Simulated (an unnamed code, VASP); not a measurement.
HgSe in VASP and in the unnamed code

The input POSCAR:

```
HgSe
1.0
    0.0000000000      2.8693166983      2.8693166983
    2.8693166983      0.0000000000      2.8693166983
    2.8693166983      2.8693166983      0.0000000000
Hg Se
1 1
Direct
    0.0000000000      0.0000000000      0.0000000000
    0.5000000000      0.5000000000      0.5000000000
```

The input INCAR.step1:

```
SYSTEM = HgSe
ALGO = Normal ; EDIFF = 1E-5
ENCUT = 520 ; GGA = PE
ISIF = 2 ; ISMEAR = -1
LASPH = .TRUE. ; LCHARG = .FALSE.
LREAL = .FALSE. ; LWAVE = .TRUE.
NBANDS = 16 ; NELM = 60
PREC = Accurate ; SIGMA = 0.02
```

Contents of INCAR.step2:

```
SYSTEM = HgSe
ALGO = Normal ; EDIFF = 1E-6
ENCUT = 520 ; GGA = PE
HFSCREEN = 0.2079 ; ISIF = 2
ISMEAR = -1 ; ISTART = 1
LASPH = .TRUE. ; LCHARG = .FALSE.
LHFCALC = .TRUE. ; LREAL = .FALSE.
LWAVE = .FALSE. ; NBANDS = 16
NELM = 60 ; PREC = Accurate
PRECFOCK = Normal ; SIGMA = 0.02
```

The input KPOINTS:

```
k-points
0
G
  4 4 4
  0 0 0
```

Input for the unnamed code:

```yaml
crystal:
  lattice:
    - [0.0, 2.8693166983, 2.8693166983]
    - [2.8693166983, 0.0, 2.8693166983]
    - [2.8693166983, 2.8693166983, 0.0]
  atoms:
    - { symbol: Hg, position: [0.0, 0.0, 0.0] }
    - { symbol: Se, position: [0.5, 0.5, 0.5] }
kpoints:
  mp_grid: { grid: [4, 4, 4] }
hamiltonian:
  xc: hse06
scf:
  occupations: { method: fermi_dirac, width: 0.02 }
  n_extra_bands: 4
output:
  forces: true
  stress: true
  eigenvalues: true
```

The cell was built by a generator and needn't be a form met in nature.

Alike in both runs: task single point; functional HSE06; k mesh 4 × 4 × 4; occupations fermi-dirac, width 0.02 eV; no spin polarisation.

|  | VASP | unnamed code |
| --- | --- | --- |
| version | VASP 6.6.1 | unnamed code |
| potentials or method | VASP PAW PBE potentials, release 64 (Hg, Se) | plane waves, PAW |
| plane-wave cutoff (eV) | 520 | 420 |
| valence electrons in the cell | 18 | 36 |

|  | VASP | unnamed code | unnamed code less VASP |
| --- | --- | --- | --- |
| pressure (GPa) | 0.6 | 0.4 | -0.22 |

The two sets of potentials don't hold the same shells in valence. The unnamed code warned: «filled_band_counts_differ_across_k_points».

Caveats: the k mesh is coarse (spacing up to 0.47 Å⁻¹), so the values aren't converged, least of all with exact exchange; the PAW data sets were made with another functional, which shifts forces and pressure a little (VASP). The runs have no spin-orbit coupling, so splittings on Hg are missing.

Run times:

|  | VASP | unnamed code |
| --- | --- | --- |
| wall time | not given | 32 s |
| run on | 1 core | 4 threads |
| processor | Intel Xeon 6975P-C (Granite Rapids) | not recorded |
| launch command | `mpirun -np 1 vasp_std > vasp.out` | `dft run input.yaml --threads 4 --pin off --max-ram 3686MiB --backend cpu --events-out ev --progress --plain --runs-dir out` |

Each run was timed once on a shared host, so it is rough. A time includes anything else that the run computed. The unnamed code was a development build.
